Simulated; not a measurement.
Method: DFT PBE, scalar-relativistic, plane waves, PAW. Several structures of Sr2NiS3 from a search were relaxed, and the powder pattern of one of them was computed from 10° to 70° in 2θ (λ = 1.5406 Å).

Cu Kα1 powder pattern (kinematic, no thermal factors).
| 2θ (°) | relative intensity |
| --- | --- |
| 11.57 | 24 |
| 20.36 | 11 |
| 23.48 | 7 |
| 28.95 | 36 |
| 31.11 | 100 |
| 31.27 | 4 |
| 35.21 | 6 |
| 37.47 | 16 |
| 41.41 | 35 |
| 43.14 | 3 |
| 46.56 | 3 |
| 47.56 | 10 |
| 48.15 | 2 |
| 52.24 | 1 |
| 52.68 | 43 |
| 55.45 | 6 |
| 56.65 | 9 |
| 59.99 | 11 |
| 61.33 | 1 |
| 64.57 | 3 |
| 64.86 | 16 |
| 67.97 | 6 |
| 68.47 | 2 |
| 68.75 | 1 |
| 69.12 | 9 |

Question: Which structure gives it?
A.

```cif
data_structure
_symmetry_space_group_name_H-M 'P4/mmm'
_symmetry_Int_Tables_number 123
_cell_length_a 4.3579
_cell_length_b 4.3579
_cell_length_c 7.6412
_cell_angle_alpha 90.000
_cell_angle_beta 90.000
_cell_angle_gamma 90.000
_cell_volume 145.12
loop_
_atom_site_label
_atom_site_type_symbol
_atom_site_symmetry_multiplicity
_atom_site_Wyckoff_symbol
_atom_site_fract_x
_atom_site_fract_y
_atom_site_fract_z
_atom_site_occupancy
Sr1 Sr 2 h 0.50000 0.50000 0.26895 1
Ni1 Ni 1 a 0.00000 0.00000 0.00000 1
S1 S 2 f 0.00000 0.50000 0.00000 1
S2 S 1 b 0.00000 0.00000 0.50000 1
```

B.

```cif
data_structure
_symmetry_space_group_name_H-M 'P4mm'
_symmetry_Int_Tables_number 99
_cell_length_a 3.9090
_cell_length_b 3.9090
_cell_length_c 10.0230
_cell_angle_alpha 90.000
_cell_angle_beta 90.000
_cell_angle_gamma 90.000
_cell_volume 153.15
loop_
_atom_site_label
_atom_site_type_symbol
_atom_site_symmetry_multiplicity
_atom_site_Wyckoff_symbol
_atom_site_fract_x
_atom_site_fract_y
_atom_site_fract_z
_atom_site_occupancy
Sr1 Sr 1 a 0.00000 0.00000 0.92123 1
Sr2 Sr 1 b 0.50000 0.50000 0.53597 1
Ni1 Ni 1 b 0.50000 0.50000 0.19467 1
S1 S 1 a 0.00000 0.00000 0.62837 1
S2 S 1 b 0.50000 0.50000 0.97465 1
S3 S 1 a 0.00000 0.00000 0.24512 1
```

C.

```cif
data_structure
_symmetry_space_group_name_H-M 'Cmmm'
_symmetry_Int_Tables_number 65
_cell_length_a 4.1566
_cell_length_b 15.8305
_cell_length_c 4.3824
_cell_angle_alpha 90.000
_cell_angle_beta 90.000
_cell_angle_gamma 90.000
_cell_volume 288.37
loop_
_atom_site_label
_atom_site_type_symbol
_atom_site_symmetry_multiplicity
_atom_site_Wyckoff_symbol
_atom_site_fract_x
_atom_site_fract_y
_atom_site_fract_z
_atom_site_occupancy
Sr1 Sr 4 j 0.00000 0.86606 0.50000 1
Ni1 Ni 2 b 0.50000 0.00000 0.00000 1
S1 S 4 i 0.00000 0.64819 0.00000 1
S2 S 2 c 0.50000 0.00000 0.50000 1
```

Answer: A. Its strongest line, at 2θ = 31.11°, has d = λ/(2 sin θ) = 2.873 Å and is the (1 0 2) reflection of the conventional P4/mmm cell with a = 4.358 Å, c = 7.641 Å. The others have their strongest lines at 30.1° (Cmmm); 32.4° (P4mm). In energy it lies 175 meV/atom above the lowest of those shown.

These are computed cells and needn't be stable.

Timing: 3 of the runs behind this (PBE cell relaxation; inputs of 6 atoms) needed 8.9 to 16 min of wall time each, on one thread of Intel Xeon at 2.5 GHz (Skylake/Cascade Lake). Launch command: `dft run input.yaml --threads 1 --pin off --max-ram 2560MiB --backend cpu --events-out ev --progress --plain --runs-dir out`. The hosts were shared with other jobs. The program was a development build.
